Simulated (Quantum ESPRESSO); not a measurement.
# Na3B (P4/mmm) in Quantum ESPRESSO: reference runs

Reference runs on Na3B: the cell as given.

The COD entry that gives the cell may itself be a prediction, so a difference from it is no test against experiment.

Everything below comes from runs of Quantum ESPRESSO 7.5. Logs are shortened: lines on timing, memory, paths and dates and some standing lists are left out, and cuts for length are marked.

## 1. Starting point

The structure is tetragonal, space group P4/mmm (No. 123). Conventional cell: a = 4.511 Å, b = 4.511 Å, c = 3.530 Å, α = 90.00°, β = 90.00°, γ = 90.00°. Around Na (site symmetry 4/mmm) lie 8 Na at 2.86 Å and 4 B at 3.19 Å. Na (site symmetry mmm) is surrounded by 8 Na at 2.86 to 3.19 Å and 4 B at 2.86 Å. Around B (site symmetry 4/mmm) lie 12 Na at 2.86 to 3.19 Å.

The cell was built by a generator and needn't be a form met in nature.

## 2. Single point, PBE

The input, pw.in:

```
&CONTROL
  calculation = 'scf'
  prefix = 'pwscf'
  outdir = './tmp'
  pseudo_dir = './pseudo'
  tprnfor = .true.
  tstress = .true.
  disk_io = 'low'
/
&SYSTEM
  ibrav = 0
  nat = 4
  ntyp = 2
  ecutwfc = 55
  ecutrho = 440
  nbnd = 22
  occupations = 'smearing'
  smearing = 'fd'
  degauss = 0.00367493
/
&ELECTRONS
  conv_thr = 8d-10
  electron_maxstep = 120
  mixing_beta = 0.5
/
ATOMIC_SPECIES
Na    22.9898 na_pbe_v1.5.uspp.F.UPF
B     10.8100 b_pbe_v1.4.uspp.F.UPF
CELL_PARAMETERS angstrom
   4.5112517200    0.0000000000    0.0000000000
   0.0000000000    4.5112517200    0.0000000000
   0.0000000000    0.0000000000    3.5295284600
ATOMIC_POSITIONS crystal
Na     0.0000000000    0.0000000000    0.5000000000
Na     0.0000000000    0.5000000000    0.0000000000
Na     0.5000000000    0.0000000000    0.0000000000
B      0.5000000000    0.5000000000    0.5000000000
K_POINTS automatic
6 6 8 0 0 0
```

The input, pp_density.in:

```
&INPUTPP
  prefix = 'pwscf'
  outdir = './tmp'
  filplot = 'density.dat'
  plot_num = 0
/
&PLOT
  nfile = 1
  filepp(1) = 'density.dat'
  iflag = 3
  output_format = 6
  fileout = 'density.cube'
/
```

The input, pp_potential.in:

```
&INPUTPP
  prefix = 'pwscf'
  outdir = './tmp'
  filplot = 'potential.dat'
  plot_num = 11
/
&PLOT
  nfile = 1
  filepp(1) = 'potential.dat'
  iflag = 3
  output_format = 6
  fileout = 'potential.cube'
/
```

Potentials or basis: SSSP 1.3 efficiency PBE.

On the command line:

```console
$ OMP_NUM_THREADS=1 pw.x -in pw.in > pw.out
$ OMP_NUM_THREADS=1 pp.x -in pp_density.in > pp_density.out
$ OMP_NUM_THREADS=1 pp.x -in pp_potential.in > pp_potential.out
```

pw.out:

```text
This program is part of the open-source Quantum ESPRESSO suite
     for quantum simulation of materials; please cite
[... 9 lines left out ...]
     --------------------
     sticks:   dense  smooth     PW     G-vecs:    dense   smooth      PW
     Sum        2553    1273    377                75501    26703    4361

     Using Slab Decomposition

     bravais-lattice index     =            0
     lattice parameter (alat)  =       8.5250  a.u.
     unit-cell volume          =     484.7384 (a.u.)^3
     number of atoms/cell      =            4
     number of atomic types    =            2
     number of electrons       =        30.00
     number of Kohn-Sham states=           22
     kinetic-energy cutoff     =      55.0000  Ry
     charge density cutoff     =     440.0000  Ry
     scf convergence threshold =      8.0E-10
     mixing beta               =       0.5000
     number of iterations used =            8  plain     mixing
     Exchange-correlation=  SLA  PW   PBX  PBC
                           (   1   4   3   4   0   0   0)

     celldm(1)=   8.525030  celldm(2)=   0.000000  celldm(3)=   0.000000
     celldm(4)=   0.000000  celldm(5)=   0.000000  celldm(6)=   0.000000

     crystal axes: (cart. coord. in units of alat)
               a(1) = (   1.000000   0.000000   0.000000 )
               a(2) = (   0.000000   1.000000   0.000000 )
               a(3) = (   0.000000   0.000000   0.782383 )

     reciprocal axes: (cart. coord. in units 2 pi/alat)
               b(1) = (  1.000000  0.000000  0.000000 )
               b(2) = (  0.000000  1.000000  0.000000 )
               b(3) = (  0.000000  0.000000  1.278146 )

     PseudoPot. # 1 for Na read from file:
     na_pbe_v1.5.uspp.F.UPF
     Pseudo is Ultrasoft, Zval =  9.0
     Generated by new atomic code, or converted to UPF format
     Using radial grid of  819 points,  5 beta functions with:
                l(1) =   0
                l(2) =   0
                l(3) =   1
                l(4) =   1
                l(5) =   2
     Q(r) pseudized with  8 coefficients,  rinner =    1.250   1.250   1.250
                                                       1.250   1.250

     PseudoPot. # 2 for B  read from file:
     b_pbe_v1.4.uspp.F.UPF
     Pseudo is Ultrasoft + core correction, Zval =  3.0
     Generated by new atomic code, or converted to UPF format
     Using radial grid of  781 points,  4 beta functions with:
                l(1) =   0
                l(2) =   0
                l(3) =   1
                l(4) =   1
     Q(r) pseudized with  8 coefficients,  rinner =    1.100   1.100   1.100

     atomic species   valence    mass     pseudopotential
     Na                9.00    22.98980     Na( 1.00)
     B                 3.00    10.81000     B ( 1.00)

     16 Sym. Ops., with inversion, found

   Cartesian axes

     site n.     atom                  positions (alat units)
         1        Na     tau(   1) = (   0.0000000   0.0000000   0.3911917  )
         2        Na     tau(   2) = (   0.0000000   0.5000000   0.0000000  )
         3        Na     tau(   3) = (   0.5000000   0.0000000   0.0000000  )
         4        B      tau(   4) = (   0.5000000   0.5000000   0.3911917  )

     number of k points=    50  Fermi-Dirac smearing, width (Ry)=  0.0037
                       cart. coord. in units 2pi/alat
        k(    1) = (   0.0000000   0.0000000   0.0000000), wk =   0.0069444
        k(    2) = (   0.0000000   0.0000000   0.1597682), wk =   0.0138889
        k(    3) = (   0.0000000   0.0000000   0.3195364), wk =   0.0138889
        k(    4) = (   0.0000000   0.0000000   0.4793046), wk =   0.0138889
        k(    5) = (   0.0000000   0.0000000  -0.6390729), wk =   0.0069444
        k(    6) = (   0.0000000   0.1666667   0.0000000), wk =   0.0277778
[... 42 lines left out ...]
        k(   49) = (  -0.5000000  -0.5000000   0.4793046), wk =   0.0138889
        k(   50) = (  -0.5000000  -0.5000000  -0.6390729), wk =   0.0069444

     Dense  grid:    75501 G-vectors     FFT dimensions: (  60,  60,  45)

     Smooth grid:    26703 G-vectors     FFT dimensions: (  45,  45,  32)

     Initial potential from superposition of free atoms

     starting charge      29.9808, renormalised to      30.0000
     Starting wfcs are   19 randomized atomic wfcs +    3 random wfcs

     Self-consistent Calculation

     iteration #  1     ecut=    55.00 Ry     beta= 0.50
     Davidson diagonalization with overlap
     ethr =  1.00E-02,  avg # of iterations =  4.7

     Threshold (ethr) on eigenvalues was too large:
     Diagonalizing with lowered threshold

     Davidson diagonalization with overlap
     ethr =  6.86E-04,  avg # of iterations =  1.1

     total energy              =    -292.07959606 Ry
     estimated scf accuracy    <       0.20389990 Ry

     iteration #  2     ecut=    55.00 Ry     beta= 0.50
     Davidson diagonalization with overlap
     ethr =  6.80E-04,  avg # of iterations =  2.4
[... 43 lines left out ...]
     total energy              =    -292.14996767 Ry
     estimated scf accuracy    <          3.7E-09 Ry

     iteration #  9     ecut=    55.00 Ry     beta= 0.50
     Davidson diagonalization with overlap
     ethr =  1.23E-11,  avg # of iterations =  2.0

     End of self-consistent calculation

          k = 0.0000 0.0000 0.0000 (  3339 PWs)   bands (ev):

   -48.5399 -47.7303 -47.7200 -20.5415 -20.4710 -20.4710 -19.7551 -19.7551
   -19.6242 -19.6145 -19.5888 -19.5888  -2.1760   4.3115   4.5040   4.5040
     6.9140   8.3770  10.8467  11.1650  11.1650  12.2113

          k = 0.0000 0.0000 0.1598 (  3315 PWs)   bands (ev):

   -48.5395 -47.7303 -47.7198 -20.5460 -20.4670 -20.4670 -19.7582 -19.7582
   -19.6320 -19.6196 -19.5882 -19.5882  -2.0225   4.3700   4.6019   4.6019
     6.1819   8.5424  10.9119  11.0894  11.0894  12.4008
[... 277 lines left out ...]
          k =-0.5000-0.5000 0.4793 (  3312 PWs)   bands (ev):

   -48.5375 -47.7243 -47.7243 -20.5988 -20.4608 -20.4608 -19.7887 -19.7167
   -19.6497 -19.6405 -19.6405 -19.5456  -0.1702   3.7923   3.7923   4.0593
     5.3545   8.3084   8.3084   8.4729  12.7883  12.7883

          k =-0.5000-0.5000-0.6391 (  3328 PWs)   bands (ev):

   -48.5373 -47.7241 -47.7241 -20.6096 -20.4628 -20.4628 -19.7823 -19.7162
   -19.6486 -19.6432 -19.6432 -19.5451   0.0457   3.5928   4.1162   4.1162
     6.0255   7.5028   7.7227   7.7227  12.8810  12.8810

     the Fermi energy is     4.6462 ev

!    total energy              =    -292.14996769 Ry
     estimated scf accuracy    <          1.9E-10 Ry
     smearing contrib. (-TS)   =      -0.00118508 Ry
     internal energy E=F+TS    =    -292.14878261 Ry

     The total energy is F=E-TS. E is the sum of the following terms:
     one-electron contribution =    -226.89990007 Ry
     hartree contribution      =     119.41962948 Ry
     xc contribution           =     -45.86679013 Ry
     ewald contribution        =    -138.80172189 Ry

     convergence has been achieved in   9 iterations

     Forces acting on atoms (cartesian axes, Ry/au):

     atom    1 type  1   force =     0.00000000    0.00000000    0.00000000
     atom    2 type  1   force =     0.00000000    0.00000000    0.00000000
     atom    3 type  1   force =     0.00000000    0.00000000    0.00000000
     atom    4 type  2   force =     0.00000000    0.00000000    0.00000000

     Total force =     0.000000     Total SCF correction =     0.000000

     Computing stress (Cartesian axis) and pressure

          total   stress  (Ry/bohr**3)                   (kbar)     P=       58.20
   0.00034406   0.00000000   0.00000000           50.61        0.00        0.00
   0.00000000   0.00034406   0.00000000            0.00       50.61        0.00
   0.00000000   0.00000000   0.00049878            0.00        0.00       73.37

=------------------------------------------------------------------------------=
   JOB DONE.
=------------------------------------------------------------------------------=
```

It took 42 s on 1 thread of Intel Xeon Platinum 8488C (Sapphire Rapids), shared host; peak memory 0.26 GiB.

Results:

```yaml
Free_energy: -3974.9028 eV
Pressure: 5.8 GPa
Band_gap_on_the_k_mesh: none (metal or under the smearing width)
```

Stress tensor (GPa, compression positive):
```
5.06 0.00 0.00
0.00 5.06 0.00
0.00 0.00 7.34
```
